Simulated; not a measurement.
## Charge transition levels of N started on an O site in spinel ZnGa2O4 (first site at 0.489, 0.489, 0.261 in fractions of the cell)

Supercell of 56 atoms (a = 8.340 Å, b = 8.340 Å, c = 8.340 Å, α = 90.00°, β = 90.00°, γ = 90.00°), the single k point (¼, ¼, ¼) without its symmetry partners, the program with PAW and plane waves, without spin–orbit coupling. Each charge state was relaxed with PBEsol; other functionals are single points on PBEsol atoms; where several starts ran, each row takes the lowest. The valence top and gap of the host come from its small cell on a dense mesh, with the band extrema sought between the mesh points, lined up by the mean potential. Energies hold the monopole and alignment terms (assumed dielectric constant 10.4) and put the Fermi level at the host's valence top.

PBEsol (host gap 2.50 eV):

```csv
charge,energy less that of q = 0 (eV),moment (μB),nearest atoms to the placed atom or the middle of the vacant sites (Å)
0,0.000,1.0,"Zn 1.91, Ga 1.96, Ga 2.03, Ga 2.05"
−1,0.936,0 (no spin),"Zn 1.90, Ga 1.93, Ga 1.93, Ga 1.93"
```

Q: Where do the PBEsol transition levels lie? A level (q/q′) is [E(q′) − E(q)]/(q − q′).

A: Among the charges computed, from the valence top: (0/−1) at 0.94 eV.

HSE06 (host gap 4.36 eV):

```csv
charge,energy less that of q = 0 (eV),moment (μB),nearest atoms to the placed atom or the middle of the vacant sites (Å)
0,0.000,1.0,"Zn 1.91, Ga 1.96, Ga 2.03, Ga 2.05"
−1,1.899,0 (no spin),"Zn 1.90, Ga 1.93, Ga 1.93, Ga 1.93"
```

Q: Where do the HSE06 transition levels lie? A level (q/q′) is [E(q′) − E(q)]/(q − q′).

A: Among the charges computed, from the valence top: (0/−1) at 1.90 eV.

Q: By HSE06 the formation energies against the elements at the valence top are 5.41 eV (q = 0), 7.31 eV (q = −1). Which of these states is stable with the Fermi level 2.18 eV above the valence top?

A: E(q) + q·E_F gives 5.41 eV (q = 0), 5.13 eV (q = −1), so q = −1 (charges beyond the list could lie lower).

Semilocal functionals tend to spread a hole or an electron that a hybrid traps, and a hybrid on PBEsol atoms lacks the distortion that traps it.

Nitrogen on the oxygen site is a deep acceptor in both functionals: the (0/−1) level lies in the lower half of the gap but far above the valence top, so thermal ionisation should supply hardly any free holes. Nitrogen brings one valence electron fewer than oxygen, and its lower electronegativity puts its 2p states above the O 2p states that dominate the valence top. The neutral moment of 1.0 μB fits one unpaired electron, probably in a N 2p-derived orbital. Filling that hole draws the listed Ga neighbours in to 1.93 Å, while the Zn distance barely changes, as expected if the more negative nitrogen attracts the cations more strongly. The hybrid places the level higher above the valence top, perhaps largely because it lowers the O 2p band edge. With the Fermi level at mid-gap the defect takes up an electron, and so would compensate donors rather than make the spinel p-type. The formation energies against the elements don't settle how much nitrogen could be incorporated under oxygen-poor conditions or from a more reactive nitrogen source.

Wall times, where recorded: PBEsol single point (6 runs, 2 to 56 atoms), 1.5 to 16 s each on 2 to 8 threads, plus one NVIDIA GB300 or H100 GPU for 5 of the runs; PBEsol relaxation (2 runs, 56 atoms), 4.9 to 6.9 s each on one NVIDIA GB200 GPU, with 8 threads; HSE06 single point (8 runs, 2 to 56 atoms), 3.9 s to 9.3 min each on 2 to 8 threads, plus one NVIDIA GB200 or GB300 or H100 GPU for 7 of the runs. They ran on 2 to 8 threads of AMD EPYC 7R13 or Arm Neoverse V2 (where recorded), plus one NVIDIA GB200 or GB300 or H100 GPU for 14 of the runs. Launch command of the longest: `dft run in.yaml --threads 8 --pin off --max-ram 118750MiB --runs-dir r --events-out ev --progress --plain --backend cuda --devices 0,`. Each time covers all that its run computed. Some machines were shared with other jobs. The program was a development build.
